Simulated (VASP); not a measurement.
# Er: interstitial Li from one void to a neighbouring one

Aim: the barrier for one hop in Er: interstitial Li from one void to a neighbouring one. The start is a cell from a database of measured crystal structures.

Main program and level: VASP 6.6.1; PBE, 4f electrons in the core; plane waves and PAW (Er_3), in the first sound run; inputs show where later runs differ.

## Step 1: The host crystal

The structure is hexagonal, space group P6_3/mmc (No. 194). Conventional cell: a = 3.559 Å, b = 3.559 Å, c = 5.587 Å, α = 90.00°, β = 90.00°, γ = 120.00°. Nearest to Er lie 12 Er at 3.47 to 3.56 Å.

Coordinates:

```cif
data_structure
_symmetry_space_group_name_H-M 'P 1'
_symmetry_Int_Tables_number 1
_cell_length_a 3.5588
_cell_length_b 3.5588
_cell_length_c 5.5874
_cell_angle_alpha 90.000
_cell_angle_beta 90.000
_cell_angle_gamma 120.000
_cell_volume 61.28
loop_
_atom_site_label
_atom_site_type_symbol
_atom_site_fract_x
_atom_site_fract_y
_atom_site_fract_z
_atom_site_occupancy
Er1 Er 0.66667 0.33333 0.75000 1
Er2 Er 0.33333 0.66667 0.25000 1
```

## Step 2: Relax the host

The later steps need the crystal at this functional's own lattice; a raised cutoff keeps the stress reliable while the cell changes.

Input file INCAR:

```
SYSTEM = Er
PREC = Accurate
ENCUT = 350
EDIFF = 1E-06
NELM = 120
ISMEAR = 1
SIGMA = 0.15
LREAL = .FALSE.
ALGO = Normal
GGA = PE
NBANDS = 15
LASPH = .TRUE.
LORBIT = 11
LWAVE = .FALSE.
LCHARG = .FALSE.
KPAR = 3
IBRION = 2
NSW = 40
ISIF = 3
EDIFFG = -0.02
POTIM = 0.4
```

Input file POSCAR:

```
Er
1.0
    3.5588000000      0.0000000000      0.0000000000
   -1.7794000000      3.0820112070      0.0000000000
    0.0000000000      0.0000000000      5.5874000000
Er
2
Direct
    0.6666666667      0.3333333333      0.7500000000
    0.3333333333      0.6666666667      0.2500000000
```

Input file KPOINTS:

```
Automatic mesh
0
Gamma
11 11 6
0 0 0
```

PAW data sets: Er_3 (PBE family, release 64).

On the command line:

```console
$ mpirun -np 3 vasp_std
```

Log:

```text
[banner, memory and clock lines left out]
running    3 mpi-ranks, on    1 nodes
 distrk:  each k-point on    1 cores,    3 groups
 distr:  one band on    1 cores,    1 groups

 POSCAR found type information on POSCAR Er
 POSCAR found :  1 types and       2 ions
 LDA part: xc-table for (Slater+PW92), standard interpolation
 POSCAR, INCAR and KPOINTS ok, starting setup
 FFT: planning ... GRIDC
 FFT: planning ... GRID_SOFT
 FFT: planning ... GRID
 WAVECAR not read
 entering main loop
       N       E                     dE             d eps       ncg     rms          rms(c)
DAV:   1     0.371735316517E+02    0.37174E+02   -0.72939E+03  3435   0.956E+02
DAV:   2    -0.741871817831E+01   -0.44592E+02   -0.43169E+02  3328   0.401E+02
DAV:   3    -0.891740034901E+01   -0.14987E+01   -0.14852E+01  2524   0.428E+01
DAV:   4    -0.899023466424E+01   -0.72834E-01   -0.71163E-01  3403   0.893E+00
DAV:   5    -0.899213581758E+01   -0.19012E-02   -0.19009E-02  2628   0.207E+00    0.245E+01
DAV:   6    -0.898665771362E+01    0.54781E-02   -0.30222E-02  3296   0.294E+00    0.146E+01
DAV:   7    -0.899589482097E+01   -0.92371E-02   -0.54150E-02  3251   0.380E+00    0.366E-01
DAV:   8    -0.899566141305E+01    0.23341E-03   -0.35578E-03  3158   0.632E-01    0.869E-02
DAV:   9    -0.899566881727E+01   -0.74042E-05   -0.21030E-04  3115   0.173E-01    0.297E-02
DAV:  10    -0.899566257272E+01    0.62445E-05   -0.25414E-05  3197   0.551E-02    0.375E-02
DAV:  11    -0.899566337278E+01   -0.80005E-06   -0.14028E-06  1947   0.148E-02
   1 F= -.89956634E+01 E0= -.89972550E+01  d E =-.899566E+01
 curvature:   0.00 expect dE= 0.000E+00 dE for cont linesearch  0.000E+00
 trial: gam= 0.00000 g(F)=  0.800E-49 g(S)=  0.226E-02 ort = 0.000E+00 (trialstep = 0.100E+01)
 search vector abs. value=  0.226E-02
 bond charge predicted
       N       E                     dE             d eps       ncg     rms          rms(c)
DAV:   1    -0.900114041565E+01   -0.54778E-02   -0.14136E-01  2958   0.415E+00    0.408E-01
DAV:   2    -0.899851200571E+01    0.26284E-02   -0.59307E-03  3235   0.104E+00    0.177E-01
DAV:   3    -0.899725773803E+01    0.12543E-02   -0.16145E-03  3341   0.564E-01    0.768E-02
DAV:   4    -0.899720345195E+01    0.54286E-04   -0.30465E-04  3318   0.213E-01    0.498E-02
DAV:   5    -0.899720296914E+01    0.48281E-06   -0.22683E-05  3082   0.565E-02    0.892E-03
DAV:   6    -0.899720296212E+01    0.70272E-08   -0.88260E-07  1821   0.123E-02
   2 F= -.89972030E+01 E0= -.89988680E+01  d E =-.153959E-02
[...]
3 F= -.89974226E+01 E0= -.89991177E+01  d E =-.175920E-02
[...]
4 F= -.89974660E+01 E0= -.89991566E+01  d E =-.180258E-02
 curvature:  -0.81 expect dE=-0.318E-03 dE for cont linesearch -0.402E-06
 trial: gam= 0.18770 g(F)=  0.547E-49 g(S)=  0.391E-03 ort =-0.335E-04 (trialstep = 0.113E+01)
 search vector abs. value=  0.458E-03
 bond charge predicted
       N       E                     dE             d eps       ncg     rms          rms(c)
DAV:   1    -0.899880082342E+01   -0.13354E-02   -0.36099E-02  2817   0.227E+00    0.214E-01
DAV:   2    -0.899811496753E+01    0.68586E-03   -0.21945E-03  3108   0.581E-01    0.997E-02
DAV:   3    -0.899772455074E+01    0.39042E-03   -0.51938E-04  3198   0.346E-01    0.400E-02
DAV:   4    -0.899770584822E+01    0.18703E-04   -0.93945E-05  3299   0.125E-01    0.277E-02
DAV:   5    -0.899770901324E+01   -0.31650E-05   -0.72408E-06  3237   0.344E-02    0.326E-03
DAV:   6    -0.899770858061E+01    0.43263E-06   -0.19171E-07  1744   0.683E-03
   5 F= -.89977086E+01 E0= -.89994659E+01  d E =-.242628E-03
 trial-energy change:   -0.000243  1 .order   -0.000248   -0.000434   -0.000062
 step:   1.3355(harm=  1.3147)  dis= 0.00000  next Energy=    -8.997714 (dE=-0.248E-03)
 reached required accuracy - stopping structural energy minimisation
```

Elapsed: 22 s, on 3 MPI ranks of Intel Xeon 6975P-C (Granite Rapids), shared host; peak memory 0.47 GiB; 62 s of CPU time.

The logs omit lines about the potential files and the build; timing stands in the text.

Parts of OUTCAR (step 2):

```text
ion  position               nearest neighbor table
   1  0.667  0.333  0.750-   2 3.47   2 3.47   2 3.47   2 3.47   2 3.47   2 3.47
   2  0.333  0.667  0.250-   1 3.47   1 3.47   1 3.47   1 3.47   1 3.47   1 3.47

  LATTYP: Found a hexagonal cell.
 ALAT       =     3.5588000000
 C/A-ratio  =     1.5700236035

 Subroutine GETGRP returns: Found 24 space group operations
 (whereof 12 operations were pure point group operations)

The static configuration has the point symmetry D_3d.
 The point group associated with its full space group is D_6h.

 Found     64 irreducible k-points:

   k-points           NKPTS =     64   k-points in BZ     NKDIM =     64   number of bands    NBANDS=     15

   dimension x,y,z NGX =    24 NGY =   24 NGZ =   36
   dimension x,y,z NGXF=    48 NGYF=   48 NGZF=   72

   ENCUT  =  350.0 eV  25.72 Ry    5.07 a.u.   5.43  5.43  8.52*2*pi/ulx,y,z

   NELECT =      18.0000    total number of electrons

 k-points in reciprocal lattice and weights: Automatic mesh
   0.00000000  0.00000000  0.00000000       0.001
   0.09090909  0.00000000  0.00000000       0.008
   0.18181818  0.00000000  0.00000000       0.008
   0.27272727  0.00000000  0.00000000       0.008
   0.36363636  0.00000000  0.00000000       0.008
   0.45454545  0.00000000  0.00000000       0.008
   0.09090909  0.09090909  0.00000000       0.008
   0.18181818  0.09090909  0.00000000       0.017
   0.27272727  0.09090909  0.00000000       0.017
[...]
0.27272727  0.27272727  0.50000000       0.008
   0.36363636  0.27272727  0.50000000       0.008

 average (electrostatic) potential at core
       1 -34.7277       2 -34.7277

 E-fermi :   2.9661

 k-point     1 :       0.0000    0.0000    0.0000
  band No.  band energies     occupation
    ...
      4     -21.4367      2.00000
      5     -21.4367      2.00000
      6     -21.3854      2.00000
      7      -2.5084      2.00000
      8       0.7479      2.00000
      9       4.0477     -0.00000
     10       4.8989     -0.00000
     11       4.8989     -0.00000
     12       5.3986     -0.00000
     13       5.6349     -0.00000
    ...

 k-point     2 :       0.0909    0.0000    0.0000
  band No.  band energies     occupation
    ...
      4     -21.4683      2.00000
      5     -21.4403      2.00000
      6     -21.3934      2.00000
      7      -2.3150      2.00000
      8       0.9361      2.00000
      9       3.8468     -0.00000
     10       4.4495     -0.00000
     11       5.0824     -0.00000
     12       5.3954     -0.00000
     13       5.7294     -0.00000
    ...

 k-point     3 :       0.1818    0.0000    0.0000
  band No.  band energies     occupation
    ...
      4     -21.5507      2.00000
      5     -21.4510      2.00000
      6     -21.4171      2.00000
      7      -1.7639      2.00000
      8       1.4306      2.00000
      9       3.3576     -0.00140
     10       3.7715     -0.00000
     11       4.9002     -0.00000
     12       5.3723     -0.00000
     13       5.4614     -0.00000
    ...

  Total       -0.0148502     -0.0148502     -0.0173929      0.0000000     -0.0000000      0.0000000
  in kB       -0.3861489     -0.3861489     -0.4522676      0.0000000     -0.0000000      0.0000000
  external PRESSURE =      -0.4081884 kB  Pullay stress =       0.0000000 kB

  energy-cutoff  :      350.00
  volume of cell :       61.62
      direct lattice vectors                 reciprocal lattice vectors
     3.582786575  0.000000000  0.000000000     0.279112355  0.161145594  0.000000000
    -1.791393287  3.102784190  0.000000000    -0.000000000  0.322291187 -0.000000000
    -0.000000000  0.000000000  5.542616945     0.000000000 -0.000000000  0.180420190

 POSITION                                       TOTAL-FORCE (eV/Angst)
 -----------------------------------------------------------------------------------
      1.79139      1.03426      4.15696         0.000000     -0.000000      0.000000
     -0.00000      2.06852      1.38565        -0.000000      0.000000      0.000000
 -----------------------------------------------------------------------------------
    total drift:                                0.000000     -0.000000      0.000000

  FREE ENERGIE OF THE ION-ELECTRON SYSTEM (eV)
  ---------------------------------------------------
  free  energy   TOTEN  =        -8.9977085806 eV

  energy  without entropy=       -9.0029806343  energy(sigma->0) =       -8.99946593

 reached required accuracy - stopping structural energy minimisation

 total charge
# of ion       s       p       d       tot
------------------------------------------
    1        0.510   6.528   1.069   8.106
    2        0.510   6.528   1.069   8.106
--------------------------------------------------
tot          1.019  13.055   2.137  16.212

[... 3 further parts left out ...]
```

The data set Er_3 holds the 4f electrons frozen in the core, so no f bands or f moments appear. The k-mesh is coarse for a metal. The run keeps the 24 symmetry operations of its start, so it cannot find a distortion of lower symmetry.

Step by step:

```
step  energy less that of the first step (eV)  largest force (eV/Å)  pressure (GPa)  volume (Å³)
   1                                   0.0000                0.0000            0.25        61.28
   2                                  -0.0015                0.0000           -0.01        61.62
   3                                  -0.0018                0.0000           -0.23        61.92
   4                                  -0.0018                0.0000           -0.19        61.84
   5                                  -0.0020                0.0000           -0.04        61.62
```

```
conventional cell, symmetrised  before  after  change
                         a (Å)   3.559  3.583  +0.7 %
                         b (Å)   3.559  3.583  +0.7 %
                         c (Å)   5.587  5.543  -0.8 %
              volume (Å³/atom)   30.64  30.81  +0.5 %
```

Final coordinates:

```
Er
1.0
     3.58279    0.00000    0.00000
    -1.79139    3.10278    0.00000
     0.00000    0.00000    5.54262
Er
2
Direct
  0.66667 0.33333 0.75000
  0.33333 0.66667 0.25000
```

This step gave:

* electronic cycles: 34
* electrons: 18
* free energy (TOTEN): -8.998 eV
* energy at zero smearing: -8.999 eV
* Fermi energy: 2.966 eV
* metallic: yes

The run ended after 5 ionic steps, 0.002 eV below its first step, once forces and stress met EDIFFG = -0.02.

(Continued in part 2 of 5.)

[Lines on the potential files, build, host, timing and source positions are cut from VASP's logs without a mark.]

[Logs are printed without paths, hosts, clocks, repeated set-up lines and the standing remarks that a program may print on its own settings, such as how far it seeks lower states.]

[Hosts, paths, dates, database ids (printed as entryN), source tags and the programs' standing remarks are cut or masked in the printed files.]

[Runs that stopped without an error message from VASP are left out.]
